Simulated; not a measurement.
# A Be–O split interstitial in perovskite SrHfO3, 41 atoms, charge 0, part 3 of 3

PAW. Earlier steps stand in the parts before.

## Step 4: r²SCAN single point

File in.yaml:

```yaml
crystal:
  lattice:
    - [8.211132, 0.000000, 0.000000]
    - [0.000000, 8.211132, 0.000000]
    - [0.000000, 0.000000, 8.211132]
  atoms:
    - { symbol: Sr, position: [0.013032, 0.018983, 0.014522] }
    - { symbol: Sr, position: [0.020786, 0.992714, 0.491679] }
    - { symbol: Sr, position: [0.004664, 0.510157, 0.009175] }
    - { symbol: Sr, position: [0.010289, 0.510931, 0.499300] }
    - { symbol: Sr, position: [0.482837, 0.002043, 0.002634] }
    - { symbol: Sr, position: [0.522735, 0.950724, 0.497257] }
    - { symbol: Sr, position: [0.485610, 0.498491, 0.988251] }
    - { symbol: Sr, position: [0.539646, 0.543331, 0.495136] }
    - { symbol: Hf, position: [0.256063, 0.256422, 0.270342] }
    - { symbol: Hf, position: [0.225231, 0.254637, 0.755298] }
    - { symbol: Hf, position: [0.250870, 0.750748, 0.245777] }
    - { symbol: Hf, position: [0.244194, 0.753566, 0.757426] }
    - { symbol: Hf, position: [0.741808, 0.252497, 0.246803] }
    - { symbol: Hf, position: [0.743106, 0.252561, 0.745467] }
    - { symbol: Hf, position: [0.756103, 0.752975, 0.240652] }
    - { symbol: Hf, position: [0.754425, 0.755397, 0.757332] }
    - { symbol: O, position: [0.200658, 0.269660, 0.001628] }
    - { symbol: O, position: [0.301087, 0.133167, 0.507300] }
    - { symbol: O, position: [0.297804, 0.731732, 0.002181] }
    - { symbol: O, position: [0.217570, 0.756358, 0.502515] }
    - { symbol: O, position: [0.782099, 0.273449, 0.993112] }
    - { symbol: O, position: [0.640468, 0.237669, 0.492979] }
    - { symbol: O, position: [0.712328, 0.714361, 0.999250] }
    - { symbol: O, position: [0.785277, 0.775047, 0.499287] }
    - { symbol: O, position: [0.992290, 0.230674, 0.300786] }
    - { symbol: O, position: [0.984391, 0.229054, 0.684167] }
    - { symbol: O, position: [0.999447, 0.774005, 0.208428] }
    - { symbol: O, position: [0.994232, 0.780369, 0.797401] }
    - { symbol: O, position: [0.493601, 0.268429, 0.187732] }
    - { symbol: O, position: [0.480282, 0.278793, 0.755578] }
    - { symbol: O, position: [0.501645, 0.741479, 0.280502] }
    - { symbol: O, position: [0.496007, 0.736722, 0.719064] }
    - { symbol: O, position: [0.253389, 0.000730, 0.217777] }
    - { symbol: O, position: [0.244725, 0.002254, 0.799421] }
    - { symbol: O, position: [0.206665, 0.504611, 0.246729] }
    - { symbol: O, position: [0.192260, 0.507408, 0.764656] }
    - { symbol: O, position: [0.726756, 0.002363, 0.225496] }
    - { symbol: O, position: [0.711641, 0.004171, 0.766359] }
    - { symbol: O, position: [0.768746, 0.501518, 0.279098] }
    - { symbol: O, position: [0.763315, 0.502029, 0.715848] }
    - { symbol: Be, position: [0.443795, 0.256599, 0.546517] }
  symmetry: { detect: false }
kpoints:
  mp_grid: { grid: [1, 1, 1], shift: [0.25, 0.25, 0.25] }
hamiltonian:
  xc: r2scan
scf:
  occupations: { method: fermi_dirac, width: 0.01 }
output:
  forces: true
  eigenvalues: true
  populations: true
  eigenstates: { kpoints: [[0.25, 0.25, 0.25]], e_range: [-6.0, 6.0], localisation: true }
```

On the command line:

```bash
$ dft run in.yaml --threads 8 --pin off --max-ram 13300MiB --runs-dir r --events-out ev --progress --plain
```

Standard output:

```text
Pseudopotentials: kind: paw
Functional definition: r2SCAN
  parameter k0 = 0.174
  parameter k1 = 0.065
  parameter a1 = 4.9479
  exchange = r2scan_x(k0 = k0, k1 = k1, a1 = a1)
  correlation = r2scan_c
Crystal: 41 atoms, lattice volume = 553.617 Å³
Basis set: ecut = 500 eV, 13997 PW (Γ), exchange–correlation on 240×240×240 points (64 copies of the dense FFT grid, shifted against one another)
Bands: 261, of which v1, the nominal top of the filled ones, is band 217 counted from 1 (216 counted from 0)
Symmetry: 1 space group operations
k-points: 1
Non-local potential: Sr, projectors of the file, l = 0: 3, l = 1: 2, l = 2: 2
Non-local potential: Hf, projectors of the file, l = 0: 3, l = 1: 2, l = 2: 2, l = 3: 3
Non-local potential: O, projectors of the file, l = 0: 2, l = 1: 2, l = 2: 1
Non-local potential: Be, projectors of the file, l = 0: 2, l = 1: 2, l = 2: 1
PAW form: soft (Blöchl's): semilocal exchange-correlation on the pseudo side does not see the compensation charge
PAW frozen core: Sr, regenerated for the run's functional (the file was generated under x = pbe(κ = 0.804, μ = 0.2195149727645171), c = pbe(β = 0.06672455060314922))
PAW frozen core: Hf, regenerated for the run's functional (the file was generated under x = pbe(κ = 0.804, μ = 0.2195149727645171), c = pbe(β = 0.06672455060314922))
PAW frozen core: O, regenerated for the run's functional (the file was generated under x = pbe(κ = 0.804, μ = 0.2195149727645171), c = pbe(β = 0.06672455060314922))
PAW frozen core: Be, regenerated for the run's functional (the file was generated under x = pbe(κ = 0.804, μ = 0.2195149727645171), c = pbe(β = 0.06672455060314922))
PAW one-centre angular grid: Sr, 302 points (default); XC on 160 Gauss nodes
PAW one-centre angular grid: Hf, 974 points (default); XC on 160 Gauss nodes
PAW one-centre angular grid: O, 302 points (default); XC on 160 Gauss nodes
PAW one-centre angular grid: Be, 302 points (default); XC on 255 of its mesh's 2635 points in the sphere
Initial density: superposition of atomic densities (neutral atoms: chi_scale 0, normalization atom), corrected by the library's trained network
Initial wavefunctions: pseudopotential atomic-orbital guess
Functional: x = r2scan, c = r2scan; τ floored in thin density (d = 2e-4 eV/Å³)
SCF iter   1: F=—  HF=-168122.578729 eV  |F-HF|=—  |Δ(HF+E_count)|=         —  Δρ=1.12e-2  dr2=1.00e0  dr2_τ=2.06e0  ethr=1.77e-3  ⟨swp⟩=7.0  Hψ=1052  notcnv=0  defer=26
preconditioner: auto → Resta (q_TF=auto, 2.620 Å⁻¹)  ε∞=4.7  [insulator: Δε(μ)=1.477 eV  Ē_g=15.494 eV  σ=0.010 eV  W_gap=1.00  n_scr=170 (ndim 8)  ℏωp=29.7 eV  f_vac=0.016  D(μ)=0.00/eV (n_scr^D=0)  ε∞_Penn≈4.7]
SCF iter   2: F=—  HF=-168123.511812 eV  |F-HF|=—  |Δ(HF+E_count)|=   9.33e-1  Δρ=5.92e-3  dr2=2.56e-1  dr2_τ=1.98e-2  ethr=2.31e-4  ⟨swp⟩=3.0  Hψ=491  notcnv=0  defer=37
SCF iter   3: F=—  HF=-168123.480748 eV  |F-HF|=—  |Δ(HF+E_count)|=   3.11e-2  Δρ=3.09e-3  dr2=5.36e-2  dr2_τ=4.23e-3  ethr=5.90e-5  ⟨swp⟩=3.0  Hψ=353  notcnv=0  defer=37
SCF iter   4: F=—  HF=-168123.470714 eV  |F-HF|=—  |Δ(HF+E_count)|=   1.00e-2  Δρ=9.23e-4  dr2=6.94e-3  dr2_τ=1.10e-3  ethr=1.24e-5  ⟨swp⟩=3.0  Hψ=449  notcnv=0  defer=37
SCF iter   5: F=—  HF=-168123.469635 eV  |F-HF|=—  |Δ(HF+E_count)|=   1.08e-3  Δρ=4.12e-4  dr2=1.04e-3  dr2_τ=6.41e-5  ethr=1.60e-6  ⟨swp⟩=2.0  Hψ=437  notcnv=0  defer=37
SCF iter   6: F=—  HF=-168123.469759 eV  |F-HF|=—  |Δ(HF+E_count)|=   1.23e-4  Δρ=1.55e-4  dr2=1.25e-4  dr2_τ=1.78e-5  ethr=2.40e-7  ⟨swp⟩=2.0  Hψ=401  notcnv=0  defer=37
SCF iter   7: F=—  HF=-168123.469754 eV  |F-HF|=—  |Δ(HF+E_count)|=   4.51e-6  Δρ=5.75e-5  dr2=1.67e-5  dr2_τ=2.15e-6  ethr=2.87e-8  ⟨swp⟩=2.0  Hψ=441  notcnv=0  defer=37
SCF iter   8: F=—  HF=-168123.469240 eV  |F-HF|=—  |Δ(HF+E_count)|=   5.14e-4  Δρ=1.80e-5  dr2=2.15e-6  dr2_τ=2.64e-7  ethr=3.84e-9  ⟨swp⟩=2.0  Hψ=434  notcnv=0  defer=37
SCF iter   9: F=—  HF=-168123.469240 eV  |F-HF|=—  |Δ(HF+E_count)|=   2.57e-7  Δρ=9.10e-6  dr2=3.92e-7  dr2_τ=5.10e-8  ethr=4.96e-10  ⟨swp⟩=2.0  Hψ=441  notcnv=0  defer=37
SCF iter  10: F=-168123.469240 eV  HF=-168123.469240 eV  |F-HF|=2.42e-8  |Δ(HF+E_count)|=   1.85e-7  Δρ=3.47e-6  dr2=7.06e-8  dr2_τ=8.39e-9  ethr=2.30e-11  ⟨swp⟩=15.0  Hψ=1393  notcnv=0
SCF 1 converged in 10 iterations: F = -168123.469240 eV  dr2 = 7.06e-8
NSCF: frozen V_eff on 1 k-points
SCF converged after 10 iterations
Free energy (F): -168123.469240 eV
Harris-Foulkes:  -168123.469240 eV  (|F-HF|=2.42e-8)
Internal energy: -168123.469240 eV  (E = F + TS)
E sigma→0 (E₀):  -168123.469240 eV
Fermi energy:    14.949762 eV
--- Per-component energies (eV) ---
  E_band       = -1245.218985
  E_kinetic    = 9619.189732
  E_local      = -64696.596677  (includes V_loc(G=0)·N_el)
  E_nonlocal   = -7222.069943
  E_hartree    = 28452.547324
  E_xc         = -5381.091575
  E_vxc        = -6360.184605  (∫ρ·V_xc dr)
  E_paw        = -81243.756450  (= ΣΔE_a)
  E_vpaw       = 10153.869571  (= ΣTr[D̂ρ^β])
  E_aug_tail   = 0.024795  (compensation charges beyond the density's cutoff)
  E_vtau       = 355.447918  (kinetic-family band-sum trace: ∫τ·v_τ [+ j·A + Jᵃ·Aᵃ] dr)
  E_ewald      = -47652.341720
  E_core_change = 0.625274  (= ΣΔE_core)
  E_smearing   = -0.000000  (= −TS)
  E_closure    = -0.000000  (closes the sum)
  Σ components = -168123.469240   (vs F -168123.469240, Δ=0.00e0)
--- Forces (eV/Å), atoms counted from 1 ---
  atom   1  Sr    -0.08160909    -0.00187641    -0.02362909
  atom   2  Sr    -0.04514166    -0.04602211     0.01540440
  atom   3  Sr    -0.06988747     0.01379289     0.00891174
  atom   4  Sr    -0.01949980    -0.00603693    -0.01359449
  atom   5  Sr     0.04848504     0.00710454    -0.01827610
  atom   6  Sr    -0.04761622     0.00127731    -0.00837024
  atom   7  Sr     0.01530984    -0.01636923     0.00758523
  atom   8  Sr    -0.09311639    -0.05674198    -0.00478233
  atom   9  Hf     0.11407513     0.06924919     0.14705683
  atom  10  Hf     0.08937444     0.00277977    -0.08366016
  atom  11  Hf     0.00384029    -0.03141987    -0.00156446
  atom  12  Hf     0.01497699     0.01047290     0.01401779
  atom  13  Hf    -0.05305430     0.02459368    -0.00734023
  atom  14  Hf    -0.00751112     0.00400347     0.00273664
  atom  15  Hf     0.01759998    -0.00950145    -0.02563038
  atom  16  Hf     0.02774433    -0.01799132     0.02956287
  atom  17  O      0.01890728    -0.01873052    -0.04597039
  atom  18  O      0.06080785    -0.00210065     0.08056121
  atom  19  O     -0.07641699     0.03348920    -0.00491851
  atom  20  O      0.04884645     0.01194956    -0.00584635
  atom  21  O     -0.01695185    -0.00268351    -0.01478525
  atom  22  O      0.06434373    -0.03029536     0.05184433
  atom  23  O      0.03365216     0.04980821     0.00076417
  atom  24  O      0.00286955    -0.00371245    -0.00284702
  atom  25  O     -0.06868148     0.03795289    -0.00316155
  atom  26  O     -0.05180012     0.02841113     0.03814599
  atom  27  O     -0.03668367    -0.01385394     0.02871754
  atom  28  O     -0.04001092    -0.01039362    -0.03546121
  atom  29  O      0.05841240    -0.02898083    -0.00100287
  atom  30  O      0.02400768    -0.07242876    -0.01420076
  atom  31  O     -0.01025194     0.00148744    -0.08972296
  atom  32  O     -0.01330250     0.01361691     0.07693844
  atom  33  O      0.02071034    -0.04816919     0.01457634
  atom  34  O      0.00923736    -0.01827914    -0.03729002
  atom  35  O      0.02613516     0.06867787    -0.04988607
  atom  36  O      0.02990612     0.00297713     0.00576113
  atom  37  O      0.04277799     0.00637545     0.01694994
  atom  38  O      0.04668705     0.01974639     0.00142147
  atom  39  O      0.00953660    -0.01137441    -0.04395444
  atom  40  O      0.02794255    -0.00209580     0.05194743
  atom  41  Be    -0.12452587     0.04126107    -0.05701235
  max |Σ_I F_I| component: 1.25e-4 eV/Å
--- Band table (eV) ---
  k-point 0: bands = ["-51.2328", "-51.1127", "-50.8962", "-50.8700", "-50.8035", "-50.6889", "-50.6682", "-50.6023", "-22.9898", "-22.9361", "-22.8302", "-22.8161", "-22.7967", "-22.7391", "-22.6243", "-22.3240", "-19.4157", "-19.3825", "-19.3519", "-19.2734", "-19.2461", "-19.1959", "-19.1619", "-19.1207", "-19.0829", "-19.0712", "-19.0704", "-19.0318", "-19.0135", "-18.9597", "-18.9423", "-18.9146", "-18.8876", "-18.8663", "-18.8605", "-18.8233", "-18.8062", "-18.8023", "-18.6653", "-18.5840", "-7.7089", "-7.3425", "-7.2576", "-7.2371", "-7.0914", "-7.0068", "-6.8466", "-6.7941", "-6.7070", "-6.6757", "-6.6228", "-6.5510", "-6.5272", "-6.4422", "-6.3856", "-6.3279", "-6.2721", "-6.2327", "-6.2045", "-6.1700", "-6.0866", "-6.0557", "-5.9332", "-5.9251", "-4.4220", "-4.3718", "-4.3149", "-4.2838", "-4.2439", "-4.2248", "-4.2091", "-4.1951", "-4.1397", "-4.1180", "-4.1114", "-4.0862", "-4.0124", "-3.9777", "-3.9511", "-3.9156", "-3.8949", "-3.8627", "-3.8199", "-3.7682", "-3.7155", "-3.6411", "-3.5646", "-3.4774", "0.4207", "0.4231", "0.4378", "0.4464", "0.4509", "0.4669", "0.4696", "0.5472", "0.5509", "0.5565", "0.5610", "0.5648", "0.5868", "0.5915", "0.7758", "0.7971", "0.7986", "0.8000", "0.8038", "0.8142", "0.8183", "0.8200", "0.8207", "0.8239", "0.8256", "0.8319", "0.8355", "0.8379", "0.8412", "0.8589", "0.8609", "0.8647", "0.8743", "0.8942", "0.9010", "0.9747", "0.9942", "0.9977", "1.0026", "1.0035", "1.0069", "1.0122", "1.0178", "1.0183", "1.0210", "1.0259", "1.0299", "1.0312", "1.0342", "1.0370", "1.0418", "1.0471", "1.0647", "1.0699", "1.0964", "1.1138", "6.0872", "6.4734", "6.5971", "6.6559", "6.7549", "6.7933", "6.8180", "6.8985", "6.9880", "7.0413", "7.0864", "7.1199", "7.1802", "7.2308", "7.3159", "7.3914", "7.5105", "7.5730", "7.6676", "7.7333", "7.8276", "7.9208", "7.9299", "7.9893", "8.0706", "8.1037", "8.1180", "8.1922", "8.2325", "8.2448", "8.3157", "8.3367", "8.4360", "8.4686", "8.4954", "8.5410", "8.6163", "8.6604", "8.7256", "8.8010", "8.9004", "8.9262", "8.9867", "9.1009", "9.1349", "9.1647", "9.2502", "9.3015", "9.3514", "9.4309", "9.4884", "9.5261", "9.5823", "9.6143", "9.6648", "9.6805", "9.6962", "9.7127", "9.7656", "9.8064", "9.8641", "9.8945", "9.9501", "9.9768", "10.0607", "10.1254", "10.1852", "10.2066", "10.3037", "10.3285", "10.4557", "10.6232", "14.3616", "15.5380", "15.6699", "15.7691", "15.8957", "15.9860", "16.1692", "16.3397", "16.5473", "16.6549", "16.7824", "16.9168", "16.9869", "17.0490", "17.1253", "17.1447", "17.2274", "17.2930", "17.3365", "17.4604", "17.5959", "17.6480", "17.7318", "17.8020", "17.8751", "18.0019", "18.0916", "18.1219", "18.2446", "18.3299", "18.3810", "18.4864", "18.5327", "18.6685", "18.7065", "18.7986", "18.8406", "18.9092", "18.9320", "19.0054", "19.1154", "19.1988", "19.2598", "19.3770", "19.4325"]
--- Löwdin populations: 41 sites ---
  site symbol       q [e]
     0     Sr      8.2377
     1     Sr      8.2331
     2     Sr      8.2284
     3     Sr      8.2715
     4     Sr      8.2299
     5     Sr      8.2289
     6     Sr      8.2266
     7     Sr      8.3219
     8     Hf     24.9159
     9     Hf     24.8757
    10     Hf     24.7395
    11     Hf     24.7121
    12     Hf     24.6638
    13     Hf     24.6760
    14     Hf     24.7417
    15     Hf     24.7240
    16      O      6.9304
    17      O      7.0916
    18      O      6.8943
    19      O      6.9395
    20      O      6.8797
    21      O      7.0358
    22      O      6.8650
    23      O      6.9724
    24      O      6.9423
    25      O      6.8727
    26      O      6.8906
    27      O      6.8641
    28      O      6.8970
    29      O      6.9727
    30      O      6.9485
    31      O      6.9606
    32      O      6.9268
    33      O      6.9114
    34      O      6.8889
    35      O      6.9044
    36      O      6.8853
    37      O      6.8826
    38      O      6.9075
    39      O      6.9083
    40     Be      0.6365
  spilling = 0.007291 (of n_electrons = 434.000000)
```

Run time: 42 s. Hardware: 8 threads of Arm Neoverse-N1, shared host; peak memory 2.1 GiB.

At the single k point (¼, ¼, ¼) the filled levels end at 14.362 eV and the empty ones begin at 15.538 eV, a spacing of 1.18 eV.

Frontier states and how far they spread:

```tsv
level (eV)	spin	filling	atoms sharing it	main element	its share	largest atom
0.00	both	2.00	7.8	O	0.34	Be41 (0.28)
1.18	both	0.00	17.1	Hf	0.53	Hf9 (0.13)
1.31	both	0.00	16.1	Hf	0.56	Hf13 (0.14)
1.41	both	0.00	20.4	Hf	0.53	Hf15 (0.11)
1.53	both	0.00	14.8	Hf	0.57	Hf14 (0.16)
1.62	both	0.00	17.9	Hf	0.59	Hf15 (0.12)
```

On these atoms r²SCAN leaves forces up to 0.20 eV/Å (on Hf9), as they were relaxed at another level of theory (and may have been on other k points).

## Step 5: Results

This closing draws on all 3 parts.

| level | time | top filled to lowest empty (eV) |
| --- | --- | --- |
| PBEsol, relaxation | 3.6 min (8 CPU threads) | 0.92 |
| HSE06 | 5.8 min (8 CPU threads) | 1.79 |
| r²SCAN | 42 s (8 CPU threads) | 1.18 |

| quantity | value |
| --- | --- |
| relaxation | 21 recorded steps, 7.28 eV gained |
| largest shift | 1.19 Å (Be41) |

**What this shows.** The relaxation lowers the energy by 7.28 eV; the largest shift is 1.19 Å (Be41). At the same k points, PBEsol gives a spacing 0.87 eV smaller and r²SCAN gives a spacing 0.62 eV smaller than the 1.79 eV of HSE06. In a defect cell this spacing can involve defect levels, so it need not be the gap. Exact exchange costs time: HSE06 ran about 8.2 times as long as r²SCAN on the same kind of device.
